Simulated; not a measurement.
Theory: DFT PBE, scalar-relativistic, plane waves, PAW. All cells share a 420 eV cutoff and Γ-centred k meshes spaced at most about 0.3 Å⁻¹ (about 0.25 or finer for metals, 2π included). No spin polarisation.

These are static total energies at zero pressure.

Two relaxed structures of Sn5Ge2Se:

A.

```cif
data_structure
_symmetry_space_group_name_H-M 'P4/mmm'
_symmetry_Int_Tables_number 123
_cell_length_a 5.5402
_cell_length_b 5.5402
_cell_length_c 6.5426
_cell_angle_alpha 90.000
_cell_angle_beta 90.000
_cell_angle_gamma 90.000
_cell_volume 200.82
loop_
_atom_site_label
_atom_site_type_symbol
_atom_site_symmetry_multiplicity
_atom_site_Wyckoff_symbol
_atom_site_fract_x
_atom_site_fract_y
_atom_site_fract_z
_atom_site_occupancy
Sn1 Sn 4 i 0.50000 0.00000 0.25928 1
Sn2 Sn 1 a 0.00000 0.00000 0.00000 1
Ge1 Ge 1 c 0.50000 0.50000 0.00000 1
Ge2 Ge 1 b 0.00000 0.00000 0.50000 1
Se1 Se 1 d 0.50000 0.50000 0.50000 1
```

B.

```cif
data_structure
_symmetry_space_group_name_H-M 'I4/mcm'
_symmetry_Int_Tables_number 140
_cell_length_a 8.2086
_cell_length_b 8.2086
_cell_length_c 11.9885
_cell_angle_alpha 90.000
_cell_angle_beta 90.000
_cell_angle_gamma 90.000
_cell_volume 807.81
loop_
_atom_site_label
_atom_site_type_symbol
_atom_site_symmetry_multiplicity
_atom_site_Wyckoff_symbol
_atom_site_fract_x
_atom_site_fract_y
_atom_site_fract_z
_atom_site_occupancy
Sn1 Sn 4 c 0.00000 0.00000 0.00000 1
Sn2 Sn 16 l 0.35257 0.14743 0.14862 1
Ge1 Ge 8 h 0.64924 0.14924 0.00000 1
Se1 Se 4 a 0.50000 0.50000 0.25000 1
```

Task: Which is lower in energy, and by how much?

Result: B is lower, by 76 meV/atom. A has space group P4/mmm (No. 123), 25.1 Å³/atom and no gap on its mesh; B has space group I4/mcm (No. 140), 25.2 Å³/atom and no gap. Counting Ge or Se atoms around Sn (for each partner element, those within 1.25 times its shortest distance or 1.15 times the sum of covalent radii, where it is the nearest in units of that sum or under 1.3; a plus sign parts groups by distance over the sum of covalent radii; the shortest distance is added where it exceeds 1.18 times the sum of covalent radii; a slash parts the counts of unlike sites), A has Sn 2+4 from 3.3 Å/6 from 3.2 Å and B has Sn 5/6. Even the lower one lies +0.05 eV/atom against the reference forms of the elements (uncorrected), so neither is stable at this level. In A, Sn on a site of symmetry 2mm is surrounded by 4 Sn at 3.15–3.39 Å, 2 Se at 3.19 Å, 4 Ge at 3.19–3.25 Å and 4 Sn at 3.92 Å; Ge on its first site has 8 Sn at 3.25 Å, 2 Se at 3.27 Å and 4 Sn at 3.92 Å; around Se lie 8 Sn at 3.19 Å, 2 Ge at 3.27 Å and 4 Ge at 3.92 Å; 2 more sites not described. In B, Sn on a site of symmetry 4/m has 2 Se at 3.00 Å, 4 Ge at 3.13 Å and 8 Sn at 3.61 Å; Ge has 8 Sn at 2.96–3.13 Å and 1 Ge at 3.47 Å; Se is surrounded by 2 Sn at 3.00 Å and 8 Sn at 3.36 Å; 1 more site not described. Both come from invented guesses. The lowest form computed isn't among them: it has space group R-3m (No. 166), 26.4 Å³/atom and lies 40 meV/atom below the best shown.

The zero gap of P4/mmm, I4/mcm may come from the functional, which often closes small gaps. Cells relaxed within their symmetry can be saddle points. Some structure types and database cells were kept out of the candidates from the start, so a known form may be missing.
